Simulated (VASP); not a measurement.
**Al2GaN3: relaxation of cell and atoms with PBE**

Al2GaN3:

```
Al Ga N
1.0
     3.14688    0.00000    0.00000
    -1.57344    2.72528    0.00000
     0.00000    0.00000    7.70950
Al Ga N
2 1 3
Direct
  0.66667 0.33333 0.66373
  0.33333 0.66667 0.33580
  0.00000 0.00000 0.00030
  0.66667 0.33333 0.90971
  0.33333 0.66667 0.58340
  0.00000 0.00000 0.25697
```

The cell was built by a generator and needn't be a form met in nature.

```json
{
  "Program": "VASP 6.6.1",
  "Task": "relaxation of cell and atoms",
  "Functional": "PBE",
  "Potentials or basis": "VASP PAW PBE potentials, release 64 (Al, Ga_d, N)",
  "Cutoff": "520 eV",
  "k mesh": "10 × 10 × 4",
  "Occupations": "gaussian, width 0.03 eV",
  "Spin": "no spin polarisation",
  "Further INCAR settings": "ALGO = Normal; EDIFF = 1e-07; IBRION = 2; POTIM = 0.3; EDIFFG = -0.005; NSW = 60; ISIF = 3"
}
```

```
Energy gained by relaxing : 0.0 meV/atom
Ionic steps               : 2
Pressure after relaxing   : 0.0 GPa
Band gap on the k mesh    : 2.83 eV, direct
```

Forces in eV/Å, atoms in the order of the input:
```
Al   0.000  0.000 -0.001
Al   0.000  0.000  0.001
Ga   0.000  0.000  0.002
N    0.000  0.000 -0.001
N    0.000  0.000 -0.002
N    0.000  0.000  0.001
```

Final structure:
```
CELL_PARAMETERS angstrom
3.14685 0.00000 0.00000
-1.57342 2.72525 0.00000
0.00000 0.00000 7.70936
ATOMIC_POSITIONS crystal
Al 0.66667 0.33333 0.66372
Al 0.33333 0.66667 0.33580
Ga 0.00000 0.00000 0.00033
N 0.66667 0.33333 0.90969
N 0.33333 0.66667 0.58339
N 0.00000 0.00000 0.25697
```

Levels at points of the mesh, in eV from the valence-band top:
```csv
k point,band 15,band 16,band 17,band 18,band 19,band 20
"(0.00, 0.00, 0.00)",-0.24,0.00,0.00,2.83,5.49,6.09
"(0.50, 0.00, 0.00)",-1.91,-1.35,-1.18,3.09,6.25,6.59
"(0.00, 0.00, 0.50)",-0.68,-0.03,-0.03,4.03,4.64,6.17
"(0.50, 0.00, 0.50)",-1.92,-0.89,-0.85,4.19,4.59,5.73
```

It took 33 s on 4 MPI ranks on Intel(R) Xeon(R) Platinum 8259CL CPU @ 2.50GHz (Skylake/Cascade Lake), on a shared host, peak memory 0.22 GiB a rank.

A k mesh can miss the band edges. PBE gaps usually lie below the measured ones, often by a third to a half.
